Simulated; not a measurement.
CsH (wurtzite) (no longer in that coordination), relaxed with r2SCAN. Around Cs lie 5 H at 3.08–3.18 Å; around H lie 5 Cs at 3.08–3.18 Å. The cell started from the wurtzite prototype, but the relaxation took it to the higher symmetry P6_3/mmc (No. 194), so the name no longer describes it.

Space group P6_3/mmc (No. 194). a = 5.339 Å, b = 5.339 Å, c = 6.352 Å, α = 90.00°, β = 90.00°, γ = 120.00°

| atom | site | symmetry | x | y | z |
| --- | --- | --- | --- | --- | --- |
| Cs | 2d | -6m2 | 0.3333 | 0.6667 | 0.7500 |
| H | 2c | -6m2 | 0.3333 | 0.6667 | 0.2500 |

The questions ask for values computed with an electronic-structure code on this geometry. No magnetic order. The prototype was imposed, so other structures may be more stable.

(1) What gap does r2SCAN give, and where are the band edges?

(2) Estimate the gap with LDA on 6×6×4.

(3) What does PBE give for the gap (6×6×4 mesh)?

(4) How does the gap change from r2SCAN to PBE+SOC (6×6×4)?

(5) What does G0W0@PBE with 468 empty bands, a screening cutoff of 120 eV and a 6×6×2 mesh give?

(6) What are ε∞ and the Born charges with r2SCAN?

(7) Relaxed again with PBEsol, is the cell stable at the zone centre, and where do its optical modes lie?

## Answers

(1) r2SCAN gives an indirect gap of 3.20 eV, from H to k = (0, 1/3, 1/4); the least direct gap is 3.35 eV at L–M (0.10 of the way from L).

(2) The LDA gap is indirect, 2.65 eV (H to k = (0, 1/3, 1/4)), below the direct gap of 2.75 eV at L–M (0.10 of the way from L). The gap differs by -0.55 eV from r2SCAN's.

(3) With PBE the valence top lies at H and the conduction bottom at k = (0, 1/3, 1/4), 2.96 eV higher; the smallest vertical gap, at L–M (0.10 of the way from L), is 3.07 eV. The gap differs by -0.24 eV from r2SCAN's.

(4) The PBE+SOC gap is indirect, 2.92 eV (H to k = (0, 1/3, 1/4)), below the direct gap of 3.06 eV at L–M (0.10 of the way from L). Spin-orbit coupling itself accounts for -0.04 eV. The gap differs by -0.28 eV from r2SCAN's.

(5) 4.74 eV (the shift on the mesh added to PBE's least gap). G0W0 moves the gap on the mesh from 2.97 eV (PBE) to 4.75 eV (H to Γ–M (0.67 of the way from Γ)). Renormalisation factors Z lie between 0.72 and 0.82. The G0W0 figures hold for the stated bands, cutoff and mesh and aren't extrapolated.

(6) The electronic dielectric tensor ε∞ is 2.45 along x and y, 2.54 along z. Born charges, averaged over directions: Cs +1.02, H -1.02 e.

(7) The zone-centre optical frequencies run from 36 to 501 cm⁻¹, none imaginary (the rest of the zone wasn't tested). With the long-range field the highest mode reaches 693 cm⁻¹.

Only the levels marked +SOC include spin-orbit coupling.

Where an edge lies off the special points, it is a point of the mesh or the k point where a search put PBE's edge or least direct gap, reused for the other functionals, whose own edges may lie a little apart.

Coordinates of k points refer to the reciprocal vectors of the primitive cell of the runs.

Cost: 10 timed runs behind this took 2.3 s to 5.4 min of wall time each (median 15 s), on 2 threads (processor not recorded). Among them: LDA single point (4 atoms), 2.3 s; PBE band structure (4 atoms), 4.8 s; r2SCAN single point (4 atoms), 5.6 s; r2SCAN relaxation (4 atoms), 17 s; PBE relaxation (4 atoms), 29 s; PBEsol phonon run, 50 s. This isn't a like-for-like benchmark. The program was a development build.
